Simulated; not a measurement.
Method: DFT PBE, scalar-relativistic, plane waves, PAW. All cells share a 420 eV cutoff and Γ-centred k meshes spaced at most about 0.3 Å⁻¹ (about 0.25 or finer for metals, 2π included). No spin polarisation.

All energies are static (0 K, no zero-point motion).

Compare these two cells of CaHf3O2, each relaxed at this level.

A.

```
CELL_PARAMETERS angstrom
6.38582 0.00000 0.00000
-3.19291 5.53028 0.00000
0.00000 0.00000 2.87660
ATOMIC_POSITIONS crystal
Ca 0.00000 0.00000 0.00000
Hf 0.50000 0.00000 0.50000
Hf 0.50000 0.50000 0.50000
Hf 0.00000 0.50000 0.50000
O 0.33333 0.66667 0.00000
O 0.66667 0.33333 0.00000
```

B.

```
CELL_PARAMETERS angstrom
2.88029 -7.08442 0.00000
2.88029 7.08442 0.00000
0.00000 0.00000 2.97914
ATOMIC_POSITIONS crystal
Ca 0.50000 0.50000 0.00000
Hf 0.19859 0.80141 0.00000
Hf 0.80141 0.19859 0.00000
Hf 0.00000 0.00000 0.50000
O 0.00000 0.50000 0.50000
O 0.50000 0.00000 0.50000
```

Question: Which form is favoured at zero pressure, and by what margin per atom?

Answer: B is lower, by 101 meV/atom. A has space group P6/mmm (No. 191), 16.9 Å³/atom and no gap on its mesh; B has space group Cmmm (No. 65), 20.3 Å³/atom and no gap. Counting O atoms around Ca and Hf (those within 1.25 times the shortest such distance or 1.15 times the sum of covalent radii, 1.27 where that leaves under three; the shortest distance is added where it exceeds 1.18 times the sum of covalent radii; a slash parts the counts of unlike sites), A has Ca 6 from 3.7 Å, Hf 4 and B has Ca 8 from 4.1 Å, Hf 4/4 from 3.8 Å. The lower one is the more open, so pressure narrows the difference. In A, Ca is surrounded by 2 Ca at 2.88 Å and 12 Hf at 3.50 Å; around Hf lie 4 O at 2.34 Å, 2 Hf at 2.88 Å, 4 Hf at 3.19 Å and 4 Ca at 3.50 Å; O is surrounded by 6 Hf at 2.34 Å and 2 O at 2.88 Å. In B, Ca is surrounded by 2 Ca at 2.98 Å and 4 Hf at 3.24 Å; Hf on a site of symmetry m2m has 4 O at 2.20 Å, 2 Hf at 2.98 Å and 4 Hf at 3.18–3.23 Å; O is surrounded by 4 Hf at 2.20 Å, 4 O at 2.88–2.98 Å and 2 Hf at 3.82 Å; 1 more site not described. Both come from invented guesses. The lowest form computed isn't among them: it has space group P-3m1 (No. 164), 17.3 Å³/atom and lies 66 meV/atom below the best shown.

These runs have no spin–orbit coupling, which can matter for Hf. Cells relaxed within their symmetry can be saddle points. Some structure types and database cells were kept out of the candidates from the start, so a known form may be missing.
